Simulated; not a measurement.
Theory: DFT PBE, scalar-relativistic, plane waves, PAW. Settings: cutoff 420 eV, Γ-centred meshes spaced at most about 0.3 Å⁻¹, and about 0.25 Å⁻¹ or finer for metals (2π included), Gaussian smearing. No spin polarisation.

These are static total energies at zero pressure.

Question: Order these relaxed structures of SnH by energy, lowest first, with the energy over the lowest of them.
1.

```cif
data_structure
_symmetry_space_group_name_H-M 'P4/mmm'
_symmetry_Int_Tables_number 123
_cell_length_a 3.0549
_cell_length_b 3.0549
_cell_length_c 3.9634
_cell_angle_alpha 90.000
_cell_angle_beta 90.000
_cell_angle_gamma 90.000
_cell_volume 36.99
loop_
_atom_site_label
_atom_site_type_symbol
_atom_site_symmetry_multiplicity
_atom_site_Wyckoff_symbol
_atom_site_fract_x
_atom_site_fract_y
_atom_site_fract_z
_atom_site_occupancy
Sn1 Sn 1 d 0.50000 0.50000 0.50000 1
H1 H 1 c 0.50000 0.50000 0.00000 1
```

2.

```cif
data_structure
_symmetry_space_group_name_H-M 'P6/mmm'
_symmetry_Int_Tables_number 191
_cell_length_a 5.1895
_cell_length_b 5.1895
_cell_length_c 3.1805
_cell_angle_alpha 90.000
_cell_angle_beta 90.000
_cell_angle_gamma 120.000
_cell_volume 74.18
loop_
_atom_site_label
_atom_site_type_symbol
_atom_site_symmetry_multiplicity
_atom_site_Wyckoff_symbol
_atom_site_fract_x
_atom_site_fract_y
_atom_site_fract_z
_atom_site_occupancy
Sn1 Sn 2 c 0.33333 0.66667 0.00000 1
H1 H 2 e 0.00000 0.00000 0.38043 1
```

Answer: 2 (0 meV/atom), 1 (165 meV/atom). Forms: cell 2 P6/mmm; cell 1 P4/mmm. Counting H atoms around Sn (those within 1.25 times the shortest such distance or 1.15 times the sum of covalent radii, 1.27 where that leaves under three; a plus sign parts nearer from farther groups; the shortest distance is added where it exceeds 1.18 times the sum of covalent radii): cell 2 has Sn 6+6 from 3.2 Å; cell 1 has Sn 2. Cell 2 holds H–H pairs as short as in free H₂ molecules (shortest 0.76 Å); in cell 1 the shortest H–H distance is 3.05 Å. Both come from invented guesses. Even the lowest of the cells shown lies +0.14 eV/atom against the elements.

With hydrogen, zero-point motion can shift such differences by 10 meV/atom or more. Cells relaxed within their symmetry can be saddle points. Some candidate types were left out of the draw beforehand, so a known form may be missing.
